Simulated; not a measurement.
# Be2B3: competing structures

Level of theory: DFT PBE, scalar-relativistic, plane waves, PAW. All cells share a 420 eV cutoff and Γ-centred k meshes spaced at most about 0.3 Å⁻¹ (about 0.25 or finer for metals, 2π included). No spin polarisation.

The zero of energy is the elements' standard structures at the same level; no fitted shifts are applied.

All energies are static (0 K, no zero-point motion). Larger cells and other orderings weren't all tried, so the list isn't exhaustive. For metals, differences of a few meV/atom aren't resolved. Weakly bound directions are ill-defined at this level, which has no dispersion term (P6/mmm at 8.7 Å³/atom), and this can change margins and order among such cells.

Invented guesses were relaxed alike, and ends that match in structure were merged. ΔE counts from the first row. Coordination counts B atoms around Be (those within 1.25 times the shortest such distance or 1.15 times the sum of covalent radii, 1.27 where that leaves under three; a plus sign parts nearer from farther groups; the shortest distance is added where it exceeds 1.18 times the sum of covalent radii; a slash parts the counts of unlike sites). The ends were matched against large subsets of the Crystallography Open Database and the Materials Project, so a missing match doesn't prove that a structure is unreported.

```csv
#,reached from,type and space group,atoms,Å³/atom,coordination,ΔE (meV/atom),gap on mesh (eV),in databases
1,"a relaxed cell, shaken at random and relaxed again",C2/m (No. 12),10,7.7,Be 6/7,0,0.00,no match
2,random cell with space group Cmm2,Cmmm (No. 65),5,7.6,Be 6,235,0.00,no match
3,"a relaxed cell, shaken at random and relaxed again",Pmm2 (No. 25),10,7.5,Be 3+5/5+3/7+1,275,0.00,no match
4,P2Rh3 type (P-4m2),P-4m2 (No. 115),5,7.5,Be 8,278,0.00,no match
5,random cell,P6/mmm (No. 191),5,7.8,Be 6,331,0.00,no match
6,random cell,P6/mmm (No. 191),5,9.2,Be 6,440,0.00,no match
7,A-type sesquioxide type (P-3m1),P-3m1 (No. 164),5,8.0,Be 4,605,0.00,no match
8,tetradymite type (R-3m),R-3m (No. 166),5,7.0,Be 6,641,0.00,no match
9,random cell,P6/mmm (No. 191),5,8.7,Be 3,717,0.00,no match
10,Co3Ge2 type (P-6m2),P-6m2 (No. 187),5,7.3,Be 2+6/3+6,753,0.00,no match
11,Fe3Ge2 type (P-6m2),P-6m2 (No. 187),5,7.6,Be 2+6/9,753,0.00,no match
12,random cell,P4/mmm (No. 123),5,7.9,Be 4+4,800,0.00,no match
13,random cell,P6/mmm (No. 191),5,9.2,Be 6/12 from 2.8 Å,840,0.00,no match
14,corundum type (R-3c),R-3c (No. 167),10,7.2,Be 6,930,0.00,no match
15,Zr3Cd2 type (Pmmm),Pmmm (No. 47),5,11.1,Be 2+2/4+4 from 2.5 Å,1215,0.00,no match
```

The lowest: Space group C2/m (No. 12), monoclinic, a = 10.307 Å, b = 2.976 Å, c = 5.095 Å, β = 97.9°. Around Be on its first site lie 1 B at 1.79 Å, 1 B at 1.94 Å, 4 B at 2.10–2.18 Å and 3 Be at 2.34–2.48 Å; around Be on its second site lie 7 B at 1.87–2.07 Å, 1 Be at 2.08 Å and 1 Be at 2.34 Å; B on its first site has 3 B at 1.78–1.81 Å, 1 Be at 1.79 Å and 3 Be at 1.96–2.10 Å; B on its second site is surrounded by 3 B at 1.68–1.74 Å and 4 Be at 1.87–1.96 Å; B on its third site is surrounded by 1 B at 1.68 Å, 2 B at 1.81 Å and 5 Be at 2.07–2.18 Å. Its energy over the elements is +0.03 eV/atom. The formation energy is too near zero to say whether this cell lies below the elements. An observed structure of this formula, if there is one, may be missing.

```cif
data_structure
_symmetry_space_group_name_H-M 'P 1'
_symmetry_Int_Tables_number 1
_cell_length_a 5.3640
_cell_length_b 5.3640
_cell_length_c 5.0949
_cell_angle_alpha 97.602
_cell_angle_beta 97.602
_cell_angle_gamma 32.209
_cell_volume 77.39
loop_
_atom_site_label
_atom_site_type_symbol
_atom_site_fract_x
_atom_site_fract_y
_atom_site_fract_z
_atom_site_occupancy
Be1 Be 0.83083 0.83083 0.91395 1
Be2 Be 0.89853 0.89853 0.49301 1
Be3 Be 0.16917 0.16917 0.08605 1
Be4 Be 0.10147 0.10147 0.50699 1
B1 B 0.02674 0.02674 0.84077 1
B2 B 0.72579 0.72579 0.56701 1
B3 B 0.38016 0.38016 0.20907 1
B4 B 0.97326 0.97326 0.15923 1
B5 B 0.27421 0.27421 0.43299 1
B6 B 0.61984 0.61984 0.79093 1
```

The second: Space group Cmmm (No. 65), orthorhombic, a = 4.156 Å, b = 6.481 Å, c = 2.840 Å. Around Be lie 6 B at 1.91–2.06 Å and 2 Be at 2.09 Å; around B on a site of symmetry mmm lie 4 B at 1.85 Å and 4 Be at 2.06 Å; B on a site of symmetry 2mm is surrounded by 3 B at 1.77–1.85 Å and 4 Be at 1.91–1.96 Å. Counting B atoms around Be, the first has Be 6/7 and the second has Be 6. The first and the second both hold B–B nets. Cells relaxed within their symmetry can be saddle points. Some candidate types were left out of the draw beforehand, so a known form may be missing.
